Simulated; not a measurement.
## A series in temperature on LiCl

Results calculated with an electronic-structure code, not measured. Harmonic vibrational free energy, entropy and heat capacity at constant volume, per atom, from the force constants of a q mesh, imaginary modes left out; plane waves with PAW datasets, Gamma-centred k mesh.

Structure of every row (space group R3m, No. 160):
```
LiCl
1.0
      5.4016     3.1186     1.2365
     -5.4016     3.1186     1.2365
      0.0000    -6.2372     1.2365
Li Cl
3 3
Direct
  0.79914 0.18639 0.79914
  0.18639 0.79914 0.79914
  0.79914 0.79914 0.18639
  0.19301 0.19301 0.82931
  0.82931 0.19301 0.19301
  0.19301 0.82931 0.19301
```

Settings of every row: functional PBE; dispersion none; spin none; wave cutoff 420 eV; k mesh 6x6x6; occupations fixed; smearing width 0 eV; pressure 0 GPa; phonon method linear response; q mesh 2x2x2.

Limits: coarse q mesh; phonon interpolation lacks quadrupole term; the cell comes from a prototype or a list of computed structures and needn't be the stable phase.

| row | temperature (K) | phonon heat capacity (kB/atom) | phonon entropy (kB/atom) | phonon free energy (meV/atom) |
| --- | --- | --- | --- | --- |
| 1 | 200 | 2.413 | 2.538 | 19.7 |
| 2 | 300 | 2.706 | 3.581 | -6.9 |
| 3 | 400 | 2.827 | 4.378 | -41.3 |
| 4 | 500 | 2.887 | 5.016 | -81.9 |
| 5 | 600 | 2.92 | 5.546 | -127.4 |
| 6 | 700 | ? | ? | ? |
| 7 | 800 | 2.955 | 6.391 | -230.6 |
| 8 | 900 | 2.964 | 6.74 | -287.3 |
| 9 | 1000 | 2.971 | 7.053 | -346.7 |

Question: what phonon heat capacity and phonon entropy should row 6 give?

Worked fit of phonon heat capacity. At high temperature a harmonic heat capacity falls short of its limit by a term in 1/T², so take t = (100 K / T)². The shown rows have t = 0.25, 0.11111, 0.0625, 0.04, 0.02778, 0.01562, 0.01235, 0.01. Least squares give phonon heat capacity = 2.9992 − 2.883 × t + 2.155 × t² kB/atom; a straight line predicts inner rows, each left out in turn, worse (root mean square 0.012 against 0.0008 kB/atom). The rows lie off it by 0.000, 0.001, 0.000, 0.000, -0.001, 0.000, 0.000, 0.000. The constant, 2.9992 kB/atom, is to be held against the harmonic limit of 3 k_B an atom. The withheld row has t = 0.02041, so the fit gives 2.9992 − 2.883 × (0.02041) + 2.155 × (0.02041)² = 2.941 kB/atom.

The calculation gave 2.941 kB/atom. The fit meets it to the printed digit.

Worked fit of phonon entropy. Entropy rises as the heat capacity times the change of ln T, so take t = ln(T / 300 K). The shown rows have t = -0.4055, 0, 0.2877, 0.5108, 0.6931, 0.9808, 1.0986, 1.204. Least squares give phonon entropy = 3.5959 + 2.69145 × t + 0.15534 × t² kB/atom; a straight line predicts inner rows, each left out in turn, worse (root mean square 0.038 against 0.011 kB/atom). The rows lie off it by 0.008, -0.015, -0.005, 0.005, 0.010, 0.006, 0.000, -0.009 (root mean square 0.0083 kB/atom), a smooth pattern that one more power would take up: the form is only approximate. The slope at t = 0, 2.69 kB/atom, estimates the heat capacity at 300 K. The withheld row has t = 0.8473, so the fit gives 3.5959 + 2.69145 × (0.8473) + 0.15534 × (0.8473)² = 5.988 kB/atom.

The calculation gave 5.998 kB/atom. The fit lies 0.010 kB/atom (0.22 % of the column's range) below it; its largest miss of a shown row is 0.015 kB/atom.

The other values of row 6: phonon free energy -177.2 meV/atom.

Time and hardware: the PBE phonon run behind this took 20 min of wall time on one thread of Arm Neoverse V1, with a peak memory of 1.4 GiB. The command was `dft run input.yaml --threads 1 --pin off --max-ram 2560MiB --backend cpu --events-out ev --progress --plain --runs-dir out`. The host was shared, and the program was a development build.
